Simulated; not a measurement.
Computed with an electronic-structure code, DFT PBE, scalar-relativistic, plane waves, PAW. Settings: cutoff 420 eV, Γ-centred meshes spaced at most about 0.3 Å⁻¹, and about 0.25 Å⁻¹ or finer for metals (2π included), Gaussian smearing. Spin is collinear.

These are static total energies at zero pressure.

Two forms of MnO2 were relaxed alike.

A. (parallel moments up to 2.5 μB)

```yaml
crystal:
  lattice:
    - [2.87655, 0.00000, 0.00000]
    - [1.43834, 2.49119, 0.00000]
    - [1.12556, 0.29659, 5.66314]
  atoms:
    - { symbol: Mn, position: [0.50000, 0.50000, 0.50000] }
    - { symbol: O, position: [0.11072, 0.14659, 0.66867] }
    - { symbol: O, position: [0.88928, 0.85341, 0.33133] }
```

B. (opposed moments near 2.2 μB on the magnetic atoms; signs in the order of the file + − 0 0 0 0)

```yaml
crystal:
  lattice:
    - [3.12848, -3.12848, 0.00000]
    - [3.12848, 3.12848, 0.00000]
    - [0.00000, 0.00000, 2.87122]
  atoms:
    - { symbol: Mn, position: [0.50000, 0.50000, 0.50000] }
    - { symbol: Mn, position: [0.00000, 0.00000, 0.00000] }
    - { symbol: O, position: [0.69563, 0.69563, 0.00000] }
    - { symbol: O, position: [0.80437, 0.19563, 0.50000] }
    - { symbol: O, position: [0.30437, 0.30437, 0.00000] }
    - { symbol: O, position: [0.19563, 0.80437, 0.50000] }
```

**Question.** Which form is favoured at zero pressure, and by what margin per atom?

**Answer.** B is lower, by 36 meV/atom. A has space group P-1 (No. 2), 13.5 Å³/atom and a gap of 1.05 eV on its mesh; B has the rutile type, space group P4_2/mnm (No. 136), 9.4 Å³/atom and no gap. Their magnetic states differ too, which can make part of the margin. In A, Mn is surrounded by 6 O at 1.92 Å; around O lie 3 Mn at 1.92 Å. In B, around Mn lie 6 O at 1.89–1.90 Å; around O lie 3 Mn at 1.89–1.90 Å. Origin: A, invented, matching a Materials Project cell; B, reached from a Materials Project cell, among other starts.

Weakly bound directions are ill-defined at this level, which has no dispersion term (P-1), and this can change margins and order among such cells. Kohn–Sham gaps at this level usually fall short of measured ones. In such compounds of Mn a zero gap at this level may well be an artefact, since no Hubbard U is applied. Another magnetic order may lie lower. Cells relaxed within their symmetry can be saddle points.
